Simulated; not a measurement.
# Relaxing palladium (dhcp)

Level of theory: DFT, LDA (PW92), plane waves (420 eV) with PAW, scalar-relativistic. (PAW data from PBE, frozen cores regenerated.)

k-point mesh 13×13×4, Fermi-Dirac smearing 0.05 eV, starting moments 0.50 ×4 μB. Cell and atoms relax.

Starting structure:

```yaml
crystal:
  lattice:
    - [2.7505001182, 0.0, 0.0]
    - [-1.3752500591, 2.3820029755, 0.0]
    - [0.0, 0.0, 8.9831333861]
  atoms:
    - { symbol: Pd, position: [0.0, 0.0, 0.0], spin: 0.5 }
    - { symbol: Pd, position: [0.0, 0.0, 0.5], spin: 0.5 }
    - { symbol: Pd, position: [0.3333333333, 0.6666666667, 0.25], spin: 0.5 }
    - { symbol: Pd, position: [0.6666666667, 0.3333333333, 0.75], spin: 0.5 }
hamiltonian:
  xc: lda
  pseudopotentials:
    kind: paw
    paw:
      Pd: "pseudopotentials/Pd.paw"
basis:
  ecutwfc: 420
  fft_grid_basis: typed
kpoints:
  mp_grid: { grid: [13, 13, 4], shift: [0, 0, 0] }
magnetization:
  spin_polarized: true
scf:
  occupations: { method: fermi_dirac, width: 0.05 }
relax:
  max_steps: 60
  f_tol: 0.01
  cell: {}
```

Task: The pressure at the start is -7.6 GPa. By how much does the volume change?

Result: From 14.71 to 14.18 Å³ per atom, -3.6 %. The final cell has a = 2.706 Å, c = 8.946 Å (c/a = 3.307).

Task: How much energy does the relaxation gain?

Result: 13.8 meV per atom.

Task: Which magnetic state does it end in?

Result: non-magnetic.

Run time: the run behind this (4 atoms in its input) took 45 s of wall time on 2 threads of Intel Xeon Platinum 8488C (Sapphire Rapids). The command was `dft run input.yaml --threads 2 --pin off --max-ram 5120MiB --backend cpu --events-out ev --progress --plain --runs-dir out`. The host was shared, and the program was a development build.
